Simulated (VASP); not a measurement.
# AlAs (F-43m) in VASP: notebook

One crystal, AlAs, is run at these levels: PBE, r2SCAN; tasks: relaxation of cell and atoms.

All numbers are computed with VASP 6.6.1; they aren't measurements. Logs are shortened: lines on timing, memory, paths and dates and some standing lists are left out, and cuts for length are marked.

**1. The structure**

Symmetry: F-43m, No. 216, cubic system. The conventional cell has a = 5.661 Å, b = 5.661 Å, c = 5.661 Å, α = 90.00°, β = 90.00°, γ = 90.00°. Al (site symmetry -43m) has 4 As at 2.45 Å as nearest neighbours. Around As (site symmetry -43m) lie 4 Al at 2.45 Å.

The cell was built by a generator and needn't be a form met in nature.

**2. Relaxation of cell and atoms, PBE**

File INCAR:

```
ALGO     = Normal         # electronic algorithm
EDIFF    = 1E-6           # SCF threshold, eV
EDIFFG   = -0.01          # ionic threshold
ENCUT    = 600            # plane-wave cutoff, eV
GGA      = PE             # functional
IBRION   = 2              # ionic algorithm
ISIF     = 3              # what is computed and relaxed
ISMEAR   = 0              # smearing method
LASPH    = True           # aspherical terms in the spheres
LCHARG   = False          # write CHGCAR
LREAL    = False          # projectors in reciprocal space
LWAVE    = False          # write WAVECAR
NELM     = 80             # most SCF steps
NSW      = 90             # ionic steps
PREC     = Accurate       # precision mode
SIGMA    = 0.03           # smearing width, eV
```

File KPOINTS:

```
k-points
0
Gamma
  10 10 10
```

File POSCAR:

```
AlAs
1.0
    0.0000000000      2.8304000000      2.8304000000
    2.8304000000      0.0000000000      2.8304000000
    2.8304000000      2.8304000000      0.0000000000
Al As
1 1
Direct
    0.0000000000      0.0000000000      0.0000000000
    0.2500000000      0.2500000000      0.2500000000
```

Potentials or basis: VASP PAW PBE potentials, release 64 (Al, As).

Run with:

```
$ cat potpaw_PBE.64/Al/POTCAR potpaw_PBE.64/As/POTCAR > POTCAR
$ mpirun -np 1 vasp_std > vasp.out
```

OUTCAR:

```text
EDIFF = 1E-6
   EDIFFG = -0.01
   ENCUT = 600
   GGA = PE
   IBRION = 2
   ISIF = 3
   ISMEAR = 0
   LASPH = True
   LREAL = False
   NELM = 80
   NSW = 90
   PREC = Accurate

 ion  position               nearest neighbor table
   1  0.000  0.000  0.000-   2 2.45   2 2.45   2 2.45   2 2.45
   2  0.250  0.250  0.250-   1 2.45   1 2.45   1 2.45   1 2.45

  LATTYP: Found a face centered cubic cell.
 ALAT       =     5.6608000000

  Lattice vectors:

 A1 = (   0.0000000000,   2.8304000000,   2.8304000000)
 A2 = (   2.8304000000,   0.0000000000,   2.8304000000)
 A3 = (   2.8304000000,   2.8304000000,   0.0000000000)

Analysis of symmetry for initial positions (statically):
=====================================================================
 Subroutine PRICEL returns:
 Original cell was already a primitive cell.

 Routine SETGRP: Setting up the symmetry group for a
 face centered cubic supercell.

 Subroutine GETGRP returns: Found 24 space group operations
 (whereof 24 operations were pure point group operations)
 out of a pool of 48 trial point group operations.

The static configuration has the point symmetry T_d .

Analysis of symmetry for dynamics (positions and initial velocities):
=====================================================================
 Subroutine PRICEL returns:
 Original cell was already a primitive cell.

 Routine SETGRP: Setting up the symmetry group for a
 face centered cubic supercell.

 Subroutine GETGRP returns: Found 24 space group operations
 (whereof 24 operations were pure point group operations)
 out of a pool of 48 trial point group operations.

The dynamic configuration has the point symmetry T_d .

 Subroutine INISYM returns: Found 24 space group operations
 (whereof 24 operations are pure point group operations),
 and found     1 'primitive' translations

----------------------------------------------------------------------------------------

                                     Primitive cell

  volume of cell :      45.3496

  direct lattice vectors                    reciprocal lattice vectors
     0.000000000  2.830400000  2.830400000    -0.176653477  0.176653477  0.176653477
     2.830400000  0.000000000  2.830400000     0.176653477 -0.176653477  0.176653477
     2.830400000  2.830400000  0.000000000     0.176653477  0.176653477 -0.176653477

  length of vectors
     4.002790067  4.002790067  4.002790067     0.305972797  0.305972797  0.305972797

  position of ions in fractional coordinates (direct lattice)
     0.000000000  0.000000000  0.000000000
     0.250000000  0.250000000  0.250000000

  ion indices of the primitive-cell ions
   primitive index   ion index
                 1           1
                 2           2

----------------------------------------------------------------------------------------

 KPOINTS: k-points

Automatic generation of k-mesh.
 Grid dimensions read from file:
 generate k-points for:   10   10   10

 Generating k-lattice:

  Cartesian coordinates                     Fractional coordinates (reciprocal lattice)
    -0.017665348  0.017665348  0.017665348     0.100000000  0.000000000  0.000000000
     0.017665348 -0.017665348  0.017665348     0.000000000  0.100000000  0.000000000
     0.017665348  0.017665348 -0.017665348     0.000000000  0.000000000  0.100000000

  Length of vectors
     0.030597280  0.030597280  0.030597280

  Shift w.r.t. Gamma in fractional coordinates (k-lattice)
     0.000000000  0.000000000  0.000000000

 Subroutine IBZKPT returns following result:
 ===========================================

 Found     47 irreducible k-points:

 Following reciprocal coordinates:
            Coordinates               Weight
  0.000000  0.000000  0.000000      1.000000
  0.100000  0.000000  0.000000      8.000000
  0.200000  0.000000  0.000000      8.000000
  0.300000  0.000000  0.000000      8.000000
  0.400000  0.000000  0.000000      8.000000
  0.500000  0.000000  0.000000      4.000000
[... 16 lines left out ...]
  0.300000  0.300000  0.000000      6.000000
  0.400000  0.300000  0.000000     24.000000
 [... further k-points ...]
   k-points           NKPTS =     47   k-points in BZ     NKDIM =     47   number of bands    NBANDS=      8
   number of dos      NEDOS =    301   number of ions     NIONS =      2
   total plane-waves  NPLWV =  32768
   dimension x,y,z NGX =    32 NGY =   32 NGZ =   32
   dimension x,y,z NGXF=    64 NGYF=   64 NGZF=   64
   ions per type =               1   1
   NGX,Y,Z   is equivalent  to a cutoff of  13.29, 13.29, 13.29 a.u.
   NGXF,Y,Z  is equivalent  to a cutoff of  26.58, 26.58, 26.58 a.u.
 SYSTEM =  unknown system
   PREC   = accura    normal or accurate (medium, high low for compatibility)
   ISTART =      0    job   : 0-new  1-cont  2-samecut
   ICHARG =      2    charge: 1-file 2-atom 10-const
   ISPIN  =      1    spin polarized calculation?
   LNONCOLLINEAR =      F non collinear calculations
   LSORBIT =      F    spin-orbit coupling
   LASPH  =      T    aspherical Exc in radial PAW
   ENCUT  =  600.0 eV  44.10 Ry    6.64 a.u.   7.99  7.99  7.99*2*pi/ulx,y,z
   NELM   =     80;   NELMIN=  2; NELMDL= -5     # of ELM steps
   EDIFF  = 0.1E-05   stopping-criterion for ELM
   LREAL  =      F    real-space projection
   EDIFFG = -.1E-01   stopping-criterion for IOM
   NSW    =     90    number of steps for IOM
   IBRION =      2    ionic relax: 0-MD 1-quasi-New 2-CG
   NFREE  =      1    steps in history (QN), initial steepest desc. (CG)
   ISIF   =      3    stress and relaxation
   ISYM   =      2    0-nonsym 1-usesym 2-fastsym
   POTIM  = 0.5000    time-step for ionic-motion
   TEBEG  =    0.0;   TEEND  =   0.0 temperature during run
   PSTRESS=    0.0 pullay stress
   NELECT =       8.0000    total number of electrons
   NUPDOWN=      -1.0000    fix difference up-down
   EMIN   =  10.00;   EMAX   =-10.00  energy-range for DOS
   EFERMI =   0.00;   METHOD = LEGACY
   ISMEAR =     0;   SIGMA  =   0.03  broadening in eV -4-tet -1-fermi 0-gaus
   EFERMI_NEDOS =   21; number of points for ismear=-14 and -15
   IALGO  =     38    algorithm
   IMIX   =      4    mixing-type and parameters
     AMIX     =   0.40;   BMIX     =  1.00
     AMIX_MAG =   1.60;   BMIX_MAG =  1.00
  volume/ion in A,a.u.               =      22.67       153.02
  Fermi-wavevector in a.u.,A,eV,Ry     =   0.918150  1.735052 11.469706  0.843000
  Thomas-Fermi vector in A             =   2.043199
   LORBIT       =      0    0 simple, 1 ext, 2 COOP (PROOUT), +10 PAW based schemes
   GGA     = PE    functional components
   LHFCALC =     F    Hartree Fock is set to
   AEXX    =    0.0000 exact exchange contribution
   IVDW    =     0    specifies the selected vdW correction
   LEPSILON=     F    determine dielectric tensor
   LRPA    =     F    only Hartree local field effects (RPA)
 conjugate gradient relaxation of ions
 non-spin polarized calculation
 Gauss-broadening in eV      SIGMA  =   0.03
  energy-cutoff  :      600.00
  volume of cell :       45.35
 maximum number of plane-waves:      1528
   NGX = 15   NGY = 15   NGZ = 15

--------------------------------------- Ionic step        1  -------------------------------------------

 number of electron       8.0000001 magnetization

 Free energy of the ion-electron system (eV)
  ---------------------------------------------------
  ext. energy  EPLUGINS =         0.00000000
  ---------------------------------------------------
  free energy    TOTEN  =        -9.37486344 eV

  energy without entropy =       -9.37486344  energy(sigma->0) =       -9.37486344

 E-fermi :   4.0245     XC(G=0):  -9.0421

 val. band max:        3.8883200544   @ k =   0.0000   0.0000   0.0000
 cond. band min:       5.3237305022   @ k =   0.5000   0.5000   0.0000
 fundamental gap:      1.4354104478
 Fermi energy:         4.0244950299

 k-point     1 :       0.0000    0.0000    0.0000
  band No.  band energies     occupation
      1      -7.9765      2.00000
      2       3.8883      2.00000
      3       3.8883      2.00000
      4       3.8883      2.00000
      5       5.9497      0.00000
      6       8.1763      0.00000
      7       8.1763      0.00000
      8       8.1763      0.00000

 k-point     2 :       0.1000    0.0000    0.0000
  band No.  band energies     occupation
      1      -7.8780      2.00000
      2       2.8563      2.00000
      3       3.7807      2.00000
      4       3.7807      2.00000
      5       6.5841      0.00000
      6       8.3682      0.00000
      7       8.3682      0.00000
      8       8.3835      0.00000

 k-point     3 :       0.2000    0.0000    0.0000
  band No.  band energies     occupation
      1      -7.5957      2.00000
      2       1.2633      2.00000
      3       3.5382      2.00000
      4       3.5382      2.00000
      5       6.6543      0.00000
      6       8.7162      0.00000
      7       8.7162      0.00000
      8       9.5720      0.00000
[... 280 lines left out ...]
 VOLUME and BASIS-vectors are now :
 -----------------------------------------------------------------------------
  energy-cutoff  :      600.00
  volume of cell :       47.98
      direct lattice vectors                 reciprocal lattice vectors
    -0.000000000  2.884113721  2.884113721    -0.173363483  0.173363483  0.173363483
     2.884113721  0.000000000  2.884113721     0.173363483 -0.173363483  0.173363483
     2.884113721  2.884113721 -0.000000000     0.173363483  0.173363483 -0.173363483

 POSITION                                       TOTAL-FORCE (eV/Angst)
 -----------------------------------------------------------------------------------
      0.00000      0.00000      0.00000        -0.000000     -0.000000     -0.000000
      1.44206      1.44206      1.44206         0.000000      0.000000      0.000000
 -----------------------------------------------------------------------------------
    total drift:                               -0.000000     -0.000000     -0.000000

  FREE ENERGIE OF THE ION-ELECTRON SYSTEM (eV)
  ---------------------------------------------------
  free  energy   TOTEN  =        -9.3861735487 eV

  energy  without entropy=       -9.3861735487  energy(sigma->0) =       -9.38617355

--------------------------------------- Ionic step        3  -------------------------------------------

 number of electron       8.0000000 magnetization

 Free energy of the ion-electron system (eV)
  ---------------------------------------------------
  ext. energy  EPLUGINS =         0.00000000
  ---------------------------------------------------
  free energy    TOTEN  =        -9.38950399 eV

  energy without entropy =       -9.38950399  energy(sigma->0) =       -9.38950399

 E-fermi :   3.7244     XC(G=0):  -8.8953

 val. band max:        3.5722618160   @ k =   0.0000   0.0000   0.0000
 cond. band min:       5.0716750763   @ k =   0.5000   0.5000   0.0000
 fundamental gap:      1.4994132603
 Fermi energy:         3.7244103079

 k-point     1 :       0.0000    0.0000    0.0000
  band No.  band energies     occupation
      1      -8.0850      2.00000
      2       3.5723      2.00000
      3       3.5723      2.00000
      4       3.5723      2.00000
      5       5.3358      0.00000
      6       7.7957      0.00000
      7       7.7957      0.00000
      8       7.7957      0.00000

 k-point     2 :       0.1000    0.0000    0.0000
  band No.  band energies     occupation
      1      -7.9913      2.00000
      2       2.5328      2.00000
      3       3.4688      2.00000
      4       3.4688      2.00000
      5       6.0126      0.00000
      6       7.9729      0.00000
      7       7.9806      0.00000
      8       7.9806      0.00000

 k-point     3 :       0.2000    0.0000    0.0000
  band No.  band energies     occupation
      1      -7.7234      2.00000
      2       0.9850      2.00000
      3       3.2346      2.00000
      4       3.2346      2.00000
      5       6.1586      0.00000
      6       8.3224      0.00000
      7       8.3224      0.00000
      8       9.0590      0.00000
[... 244 lines left out ...]
 VOLUME and BASIS-vectors are now :
 -----------------------------------------------------------------------------
  energy-cutoff  :      600.00
  volume of cell :       47.10
      direct lattice vectors                 reciprocal lattice vectors
    -0.000000000  2.866336266  2.866336266    -0.174438710  0.174438710  0.174438710
     2.866336266  0.000000000  2.866336266     0.174438710 -0.174438710  0.174438710
     2.866336266  2.866336266 -0.000000000     0.174438710  0.174438710 -0.174438710

 POSITION                                       TOTAL-FORCE (eV/Angst)
 -----------------------------------------------------------------------------------
      0.00000      0.00000      0.00000        -0.000000      0.000000      0.000000
      1.43317      1.43317      1.43317         0.000000      0.000000     -0.000000
 -----------------------------------------------------------------------------------
    total drift:                               -0.000000     -0.000000     -0.000000

  FREE ENERGIE OF THE ION-ELECTRON SYSTEM (eV)
  ---------------------------------------------------
  free  energy   TOTEN  =        -9.3895039918 eV

  energy  without entropy=       -9.3895039918  energy(sigma->0) =       -9.38950399

 reached required accuracy - stopping structural energy minimisation
```

It took 31 s on 1 thread of AMD EPYC 7R13 (Zen 3), shared host; peak memory 0.17 GiB.

Results:

| Quantity | Value |
| --- | --- |
| Free energy | -9.3895 eV |
| Relaxed volume | 23.55 Å³/atom |
| Relaxed cell | a = 4.054 Å, b = 4.054 Å, c = 4.054 Å, α = 60.00°, β = 60.00°, γ = 60.00° |
| Space group after relaxing (to 0.05 Å) | F-43m (No. 216) |
| Energy gained by relaxing | 7.3 meV/atom |
| Ionic steps | 3 |
| Pressure after relaxing | 0.0 GPa |
| Band gap on the k mesh | 1.50 eV, indirect (least direct gap 1.76 eV) |

The path:
```
step  energy change (eV)  largest force (eV/Å)  pressure (GPa)  volume (Å³)
   1              0.0000                0.0000            2.78        45.35
   2             -0.0113                0.0000           -1.19        47.98
   3             -0.0146                0.0000            0.01        47.10
```

Final structure:
```xyz
2
Lattice="0.0000 2.8663 2.8663 2.8663 0.0000 2.8663 2.8663 2.8663 0.0000" Properties=species:S:1:pos:R:3 pbc="T T T"
Al    0.0000    0.0000    0.0000
As    1.4332    1.4332    1.4332
```

**3. Relaxation of cell and atoms, PBE**

This run uses another cell than the first one, of 23.55 Å³/atom, 1.039 times its volume.

Changes to INCAR since step 2:

```diff
@@ -1,4 +1,4 @@
 ALGO     = Normal         # electronic algorithm
-EDIFF    = 1E-6           # SCF threshold, eV
-EDIFFG   = -0.01          # ionic threshold
+EDIFF    = 1E-7           # SCF threshold, eV
+EDIFFG   = -0.005         # ionic threshold
 ENCUT    = 600            # plane-wave cutoff, eV
```

KPOINTS is that of step 2.

File POSCAR:

```
AlAs                                    
1.0
   -0.0000000000      2.8663362662      2.8663362662
    2.8663362662      0.0000000000      2.8663362662
    2.8663362662      2.8663362662     -0.0000000000
  Al              As            
     1     1
Direct
     0.0000000000000000    0.0000000000000000    0.0000000000000000
     0.2500000000000000    0.2500000000000000    0.2500000000000000
```

Potentials or basis: VASP PAW PBE potentials, release 64 (Al, As).

Run with:

```
$ cat potpaw_PBE.64/Al/POTCAR potpaw_PBE.64/As/POTCAR > POTCAR
$ mpirun -np 1 vasp_std > vasp.out
```

OUTCAR:

```text
EDIFF = 1E-7
   EDIFFG = -0.005
   ENCUT = 600
   GGA = PE
   IBRION = 2
   ISIF = 3
   ISMEAR = 0
   LASPH = True
   LREAL = False
   NELM = 80
   NSW = 90
   PREC = Accurate

 ion  position               nearest neighbor table
   1  0.000  0.000  0.000-   2 2.48   2 2.48   2 2.48   2 2.48
   2  0.250  0.250  0.250-   1 2.48   1 2.48   1 2.48   1 2.48

  LATTYP: Found a face centered cubic cell.
 ALAT       =     5.7326725324

  Lattice vectors:

 A1 = (   0.0000000000,   2.8663362662,   2.8663362662)
 A2 = (   2.8663362662,   0.0000000000,   2.8663362662)
 A3 = (   2.8663362662,   2.8663362662,   0.0000000000)

Analysis of symmetry for initial positions (statically):
=====================================================================
 Subroutine PRICEL returns:
 Original cell was already a primitive cell.

 Routine SETGRP: Setting up the symmetry group for a
 face centered cubic supercell.

 Subroutine GETGRP returns: Found 24 space group operations
 (whereof 24 operations were pure point group operations)
 out of a pool of 48 trial point group operations.

The static configuration has the point symmetry T_d .

Analysis of symmetry for dynamics (positions and initial velocities):
[... 164 lines left out ...]
 cond. band min:       5.0714967601   @ k =   0.5000   0.5000   0.0000
 fundamental gap:      1.4990389330
 Fermi energy:         3.7245283970

 k-point     1 :       0.0000    0.0000    0.0000
  band No.  band energies     occupation
      1      -8.0848      2.00000
      2       3.5725      2.00000
      3       3.5725      2.00000
      4       3.5725      2.00000
      5       5.3358      0.00000
      6       7.7957      0.00000
      7       7.7957      0.00000
      8       7.7957      0.00000
[... 243 lines left out ...]
 k-point    24 :       0.4000    0.3000    0.0000
  band No.  band energies     occupation
      1      -6.7425      2.00000
      2      -0.8898      2.00000
      3       1.5342      2.00000
      4       1.8352      2.00000
      5       5.7688      0.00000
      6       6.8017      0.00000
      7      10.9276      0.00000
      8      11.3952      0.00000

 [... further k-points ...]
[... 5 lines left out ...]
  --------------------------------------------------------------------------------------
  -------------------------------------------------------------------------------------
  Total        0.0017060      0.0017060      0.0017060      0.0000000     -0.0000000      0.0000000
  in kB        0.0580323      0.0580323      0.0580323      0.0000000     -0.0000000      0.0000000
  external PRESSURE =       0.0580323 kB  Pullay stress =       0.0000000 kB

 VOLUME and BASIS-vectors are now :
 -----------------------------------------------------------------------------
  energy-cutoff  :      600.00
  volume of cell :       47.10
      direct lattice vectors                 reciprocal lattice vectors
     0.000000000  2.866336266  2.866336266    -0.174438710  0.174438710  0.174438710
     2.866336266  0.000000000  2.866336266     0.174438710 -0.174438710  0.174438710
     2.866336266  2.866336266  0.000000000     0.174438710  0.174438710 -0.174438710

 POSITION                                       TOTAL-FORCE (eV/Angst)
 -----------------------------------------------------------------------------------
      0.00000      0.00000      0.00000         0.000000      0.000000     -0.000000
      1.43317      1.43317      1.43317        -0.000000     -0.000000      0.000000
 -----------------------------------------------------------------------------------
    total drift:                               -0.000000     -0.000000     -0.000000

  FREE ENERGIE OF THE ION-ELECTRON SYSTEM (eV)
  ---------------------------------------------------
  free  energy   TOTEN  =        -9.3895486928 eV

  energy  without entropy=       -9.3895486928  energy(sigma->0) =       -9.38954869

 reached required accuracy - stopping structural energy minimisation
```

Wall time 16 s (1 thread of AMD EPYC 7R13 (Zen 3), shared host); peak memory 0.15 GiB.

What came out:

```yaml
Free_energy: -9.3895 eV
Pressure_after_relaxing: 0.0 GPa
Band_gap_on_the_k_mesh: 1.50 eV, indirect (least direct gap 1.76 eV)
```

Final structure:
```
Al As
1.0
     0.00000    2.86634    2.86634
     2.86634    0.00000    2.86634
     2.86634    2.86634    0.00000
Al As
1 1
Direct
  0.00000 0.00000 0.00000
  0.25000 0.25000 0.25000
```

Caveat: the relaxation stopped at its first step, so nothing moved.

[end of part 1 of 2]
